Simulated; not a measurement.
Computed with an electronic-structure code, DFT PBE, scalar-relativistic, plane waves, PAW. All cells share a 420 eV cutoff and Γ-centred k meshes spaced at most about 0.3 Å⁻¹ (about 0.25 or finer for metals, 2π included). Collinear spin in cells that started with moments and kept them past the coarse steps, no spin elsewhere.

All energies are static (0 K, no zero-point motion). All come from trial cells, and lower structures may exist.

Problem. These unrelaxed guesses for SrFeTe₂ are each relaxed within their symmetry. Order them by the energy at which they end, lowest first.
A.

Space group P6/mmm (No. 191). a = 4.842 Å, b = 4.842 Å, c = 5.084 Å, α = 90.00°, β = 90.00°, γ = 120.00°
```json
{"atom": "Sr", "site": "1b", "symmetry": "6/mmm", "x": "0.0000", "y": "0.0000", "z": "0.5000"}
{"atom": "Fe", "site": "1a", "symmetry": "6/mmm", "x": "0.0000", "y": "0.0000", "z": "0.0000"}
{"atom": "Te", "site": "2c", "symmetry": "-6m2", "x": "0.3333", "y": "0.6667", "z": "0.0000"}
```

B.

Space group I4/mmm (No. 139). a = 6.199 Å, b = 6.199 Å, c = 6.027 Å, α = 90.00°, β = 90.00°, γ = 90.00°
```tsv
atom	site	symmetry	x	y	z
Sr	2a	4/mmm	0.0000	0.0000	0.0000
Fe	2b	4/mmm	0.0000	0.0000	0.5000
Te	4c	mmm.	0.0000	0.5000	0.0000
```

C.

Space group P-3m1 (No. 164). a = 4.264 Å, b = 4.264 Å, c = 5.699 Å, α = 90.00°, β = 90.00°, γ = 120.00°
| atom | site | symmetry | x | y | z |
| --- | --- | --- | --- | --- | --- |
| Sr | 1b | -3m. | 0.0000 | 0.0000 | 0.5000 |
| Fe | 1a | -3m. | 0.0000 | 0.0000 | 0.0000 |
| Te | 2d | 3m. | 0.3333 | 0.6667 | 0.2603 |

D.

Space group P-6m2 (No. 187). a = 4.450 Å, b = 4.450 Å, c = 6.606 Å, α = 90.00°, β = 90.00°, γ = 120.00°
```tsv
atom	site	symmetry	x	y	z
Sr	1b	-6m2	0.0000	0.0000	0.5000
Fe	1c	-6m2	0.3333	0.6667	0.0000
Te	2i	3m.	0.6667	0.3333	0.2427
```

Solution. C (ends in P-3m1, 0 meV/atom), D (ends in P-6m2, 180 meV/atom), B (ends in I4/mmm, 0.56 eV/atom), A (ends in P6/mmm, 0.77 eV/atom).

Spin–orbit coupling, which can matter for Te, is left out. Another magnetic order may lie lower. Cells relaxed within their symmetry can be saddle points. Some structure types and database cells were kept out of the candidates from the start, so a known form may be missing.

Run times: 4 of the runs behind this (PBE cell relaxation; inputs of 4 atoms) took 3.3 to 7.5 min of wall time each, on one thread of Arm Neoverse V2. Launch command: `dft run input.yaml --threads 1 --pin off --max-ram 2560MiB --backend cpu --events-out ev --progress --plain --runs-dir out`. The hosts were shared, so the times are rough. The program was a development build.
